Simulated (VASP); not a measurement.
A run of VASP 6.6.1 is set up as follows.

Contents of INCAR:

```
SYSTEM = NbTe2
PREC = Accurate ; ENCUT = 520
EDIFF = 1E-6 ; ISMEAR = 0
SIGMA = 0.1 ; LREAL = .FALSE.
LASPH = .TRUE. ; NELM = 100
ALGO = Fast ; ISIF = 2
LWAVE = .FALSE. ; LCHARG = .FALSE.
LDIPOL = .TRUE. ; IDIPOL = 3
DIPOL = 0.5 0.5 0.500 ; GGA = PE
IVDW = 12 ; NBANDS = 20
```

KPOINTS

```
Automatic mesh
0
G
  15 15 1
  0 0 0
```

File POSCAR:

```
NbTe2
1.0
    3.5942020837      0.0000000000      0.0000000000
   -1.7971010419      3.1126703108      0.0000000000
    0.0000000000      0.0000000000     32.0000000000
Nb Te
1 2
Direct
    0.0000000000      0.0000000000      0.5000000000
    0.3333333333      0.6666666667      0.5586399653
    0.6666666667      0.3333333333      0.4413600347
```

Potentials or basis: VASP PAW PBE potentials, release 64 (Nb_sv, Te).

Run with:

```console
$ cat potpaw_PBE.64/Nb_sv/POTCAR potpaw_PBE.64/Te/POTCAR > POTCAR
$ mpirun -np 1 vasp_std > vasp.out
```

(1) Estimate the dispersion energy per atom.

(2) What does it give for the band gap on the k mesh?

## Answers

(1) -0.396 eV.

(2) none (metal or under the smearing width).

Run time: the PBE+D3(BJ) single point behind this (3 atoms in its input) needed 5 min of wall time on one MPI rank of Intel Xeon Platinum 8488C (Sapphire Rapids). The host was shared, so the time is rough.
